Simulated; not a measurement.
A run on Al₂BP₃ as one 6-atom ordering (Imm2) on the zincblende lattice left the output below. The starting cell comes from a relaxation with PBE.

Starting structure:
```cif
data_structure
_symmetry_space_group_name_H-M 'P 1'
_symmetry_Int_Tables_number 1
_cell_length_a 6.3689
_cell_length_b 6.3689
_cell_length_c 6.3689
_cell_angle_alpha 147.002
_cell_angle_beta 60.334
_cell_angle_gamma 131.014
_cell_volume 105.19
loop_
_atom_site_label
_atom_site_type_symbol
_atom_site_fract_x
_atom_site_fract_y
_atom_site_fract_z
_atom_site_occupancy
B1 B 0.00610 0.00610 0.00000 1
P1 P 0.79967 0.29967 0.50000 1
Al1 Al 0.66430 0.00166 0.66264 1
P2 P 0.36912 0.22046 0.14867 1
Al2 Al 0.33902 0.00166 0.33736 1
P3 P 0.07179 0.22046 0.85133 1
```

What the program printed (shortened):
```
Pseudopotential: B, paw, valence charge 3, recommended cutoff 500 eV (meta_gga)
Pseudopotential: P, paw, valence charge 5, recommended cutoff 500 eV (meta_gga)
Pseudopotential: Al, paw, valence charge 3, recommended cutoff 500 eV (meta_gga)
Functional definition: r2SCAN
Crystal: 6 atoms, lattice volume = 105.191 Å³
Basis set: ecut = 500 eV, 2675 PW (Γ), FFT grids on a1+a2, a2+a3, a3
Bands: 18, of which v1, the nominal top of the filled ones, is band 12 counted from 1 (11 counted from 0)
Symmetry: 4 space group operations
Space group: Imm2 (ITA 44)
k-points: 95 of 512 (time reversal used)
preconditioner: auto → Resta (q_TF=auto, 2.133 Å⁻¹)  ε∞=4.5  [insulator: Δε(μ)=1.142 eV  σ=0.020 eV  ℏωp=17.7 eV]
SCF 1 converged in 6 iterations: F = -3517.770091 eV  dr2 = 8.06e-8
relax step 1: F+E_penalty+E_count = -3517.77009105 eV  max|allowed force component| = 1.692e-1 eV/Å  Δτ_max = 0.0000 Å  P = -1.208 GPa  Ω = 105.191 Å³
SCF 2 converged in 4 iterations: F = -3517.775961 eV  dr2 = 5.88e-7
relax step 2: F+E_penalty+E_count = -3517.77596128 eV  max|allowed force component| = 1.936e-2 eV/Å  Δτ_max = 0.0086 Å  P = -0.222 GPa  Ω = 104.264 Å³
SCF 3 converged in 4 iterations: F = -3517.776142 eV  dr2 = 6.71e-8
relax step 3: F+E_penalty+E_count = -3517.77614151 eV  max|allowed force component| = 1.592e-2 eV/Å  Δτ_max = 0.0015 Å  P = +0.027 GPa  Ω = 104.036 Å³
SCF 4 converged in 4 iterations: F = -3517.776205 eV  dr2 = 5.74e-9
relax step 4: F+E_penalty+E_count = -3517.77620546 eV  max|allowed force component| = 4.448e-3 eV/Å  Δτ_max = 0.0010 Å  P = -0.000 GPa  Ω = 104.057 Å³
SCF 5 converged in 4 iterations: F = -3517.776112 eV  dr2 = 1.67e-11
relax step 5: F+E_penalty+E_count = -3517.77611150 eV  max|allowed force component| = 4.454e-3 eV/Å  Δτ_max = 0.0000 Å  P = -0.000 GPa  Ω = 104.057 Å³  (SCF on a basis re-selected at this cell)
Free energy (F): -3517.776112 eV
Fermi energy:    7.062185 eV
--- Per-component energies (eV) ---
  E_band       = 18.923944
  E_kinetic    = 306.048957
  E_local      = -258.412620
  E_nonlocal   = 131.353107
  E_hartree    = 80.094452
  E_xc         = -281.286889
  E_vxc        = -299.824427
  E_paw        = -2754.064308
  E_vpaw       = -33.443550
  E_vtau       = 13.013567
  E_ewald      = -741.097625
  E_core_change = -0.411185
--- Forces (eV/Å), atoms counted from 1 ---
  atom   1  B       0.00000      0.00000    -0.00446
  atom   2  P       0.00000      0.00000      0.00410
  atom   3  Al      0.00000      0.00051      0.00060
  atom   4  P       0.00000      0.00023    -0.00043
  atom   5  Al      0.00000    -0.00051      0.00060
  atom   6  P       0.00000    -0.00023    -0.00043
--- Stress (GPa, compression-positive) ---
       -0.009356       0.000000       0.000000
        0.000000       0.006439       0.000000
        0.000000       0.000000       0.002137
  P = ⅓ Tr σ = -0.0003 GPa (-0.003 kbar)
--- Relaxed structure (4 steps of the walk, 4 accepted, 1 SCFs on fresh bases) ---
  F+E_penalty+E_count = -3517.77611150 eV   max|allowed force component| = 4.454e-3 eV/Å
  cell:  # Å, volume = 104.0571 Å³
    - [-1.803828, 5.485545, 2.629039]
    - [1.803828, -5.485545, 2.629039]
    - [1.803828, 5.485545, -2.629039]
  atoms:
    - { symbol: B, position: [0.006333, 0.006333, 0.000000] }
    - { symbol: P, position: [0.798069, 0.298069, 0.500000] }
    - { symbol: Al, position: [0.664223, 0.001474, 0.662749] }
    - { symbol: P, position: [0.370471, 0.221325, 0.149146] }
    - { symbol: Al, position: [0.338725, 0.001474, 0.337251] }
    - { symbol: P, position: [0.072179, 0.221325, 0.850854] }
```

**Question.** Reconstruct the input.

**Answer.**
```yaml
crystal:
  # lattice and atoms as above
kpoints:
  mp_grid: { grid: [8, 8, 8] }
hamiltonian:
  xc: r2scan
scf:
  occupations: { method: fermi_dirac, width: 0.02 }
relax:
  f_tol: 0.005
  cell: {}
```
The relax steps with a changing cell volume need the relax block with cell. The term E_vtau belongs to a meta-GGA, which reads the kinetic-energy density. Keys that aren't typed take their defaults; thresholds and the kind of smearing can't be read off these lines.

Run as `dft run input.yaml --threads 4 --pin off --max-ram 6451MiB --backend cpu --events-out ev --progress --plain --runs-dir out`.

**Question.** It ran on 4 threads of Arm Neoverse V1, with other jobs on the host. About how long did it take, and how much host memory at the peak?

**Answer.** About 51 s, with a peak of 0.68 GiB.

All values are calculated for a non-magnetic cell, which may be hypothetical.
